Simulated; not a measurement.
Density of states of ZnSe

Space group P6_3mc (No. 186). a = 4.047 Å, b = 4.047 Å, c = 6.646 Å, α = 90.00°, β = 90.00°, γ = 120.00°
```csv
atom,site,symmetry,x,y,z
Zn,2b,3m.,0.3333,0.6667,0.0009
Se,2b,3m.,0.3333,0.6667,0.3751
```

The runs use the primitive cell with vectors (4.047, 0.000, 0.000), (-2.024, 3.505, 0.000), (0.000, 0.000, 6.646) Å, to which the k mesh refers.

The cell was built from the wurtzite type and relaxed in the same program, and has space group P6_3mc; it needn't be a known or the stable phase.

Method: DFT, PBE, all-electron LAPW, scalar-relativistic.

Numerical set-up: a Γ-centred 12×12×6 k mesh, Fermi–Dirac smearing of 0.05 eV, basis error target 1 meV/atom, no spin polarisation.

States per eV and cell, averaged over 0.6 eV, from -13.0 to 5.4 eV, with energies (bin centres) from the valence-band top; empty bins are left out. The partial columns, the largest 4 alone, are projections on Löwdin-orthogonalised atomic shells (those that the program's projection atoms carry: the occupied ones and, for some elements, an empty d or f shell; other empty shells have no column), summed over atoms of an element. Weights on diffuse s and p shells depend on that basis and aren't pure angular character.

| E (eV) | total | Zn 3d | Se 4p | Se 4s | Zn 4s |
| --- | --- | --- | --- | --- | --- |
| -12.8 | 1.70 | 0.02 | 0.01 | 1.34 | 0.32 |
| -12.2 | 4.97 | 0.16 | 0.02 | 4.51 | 0.26 |
| -6.2 | 33.27 | 31.74 | 1.20 | 0.10 | 0.20 |
| -5.6 | 0.06 | 0.06 | 0.00 | 0.00 | 0.00 |
| -5.0 | 0.92 | 0.07 | 0.55 | 0.01 | 0.29 |
| -4.4 | 3.25 | 0.28 | 1.87 | 0.10 | 0.96 |
| -3.8 | 1.24 | 0.14 | 0.71 | 0.09 | 0.27 |
| -3.2 | 1.51 | 0.10 | 1.17 | 0.06 | 0.14 |
| -2.6 | 2.25 | 0.13 | 1.89 | 0.04 | 0.11 |
| -2.0 | 3.22 | 0.16 | 2.82 | 0.03 | 0.07 |
| -1.4 | 4.49 | 0.23 | 3.99 | 0.02 | 0.05 |
| -0.8 | 2.56 | 0.15 | 2.29 | 0.01 | 0.01 |
| -0.2 | 0.56 | 0.03 | 0.51 | 0.00 | 0.00 |
| 1.6 | 0.02 | 0.00 | 0.00 | 0.00 | 0.01 |
| 2.2 | 0.10 | 0.00 | 0.02 | 0.02 | 0.06 |
| 2.8 | 0.98 | 0.00 | 0.22 | 0.08 | 0.44 |
| 3.4 | 3.15 | 0.01 | 0.73 | 0.14 | 1.26 |
| 4.0 | 1.92 | 0.00 | 0.47 | 0.05 | 0.70 |
| 4.6 | 0.84 | 0.00 | 0.16 | 0.01 | 0.21 |
| 5.2 | 3.70 | 0.01 | 0.35 | 0.02 | 0.37 |

Which of the resolved shells contributes most in the top eV of the valence band?

Se 4p, with 90 % of all states there; Zn 3d follows with 6 %.

Where is the centre of the filled Zn 3d states between -13 eV and the top of the filled states?

-6.11 eV from the valence-band top.

Time and hardware: the run behind this (4 atoms in its input) took 4.7 min on one thread of Arm Neoverse V1. Launch command: `dft run input.yaml --threads 1 --pin off --max-ram 3072MiB --backend cpu --events-out ev --progress --plain --runs-dir out`. The host was shared with other jobs. The program was a development build.
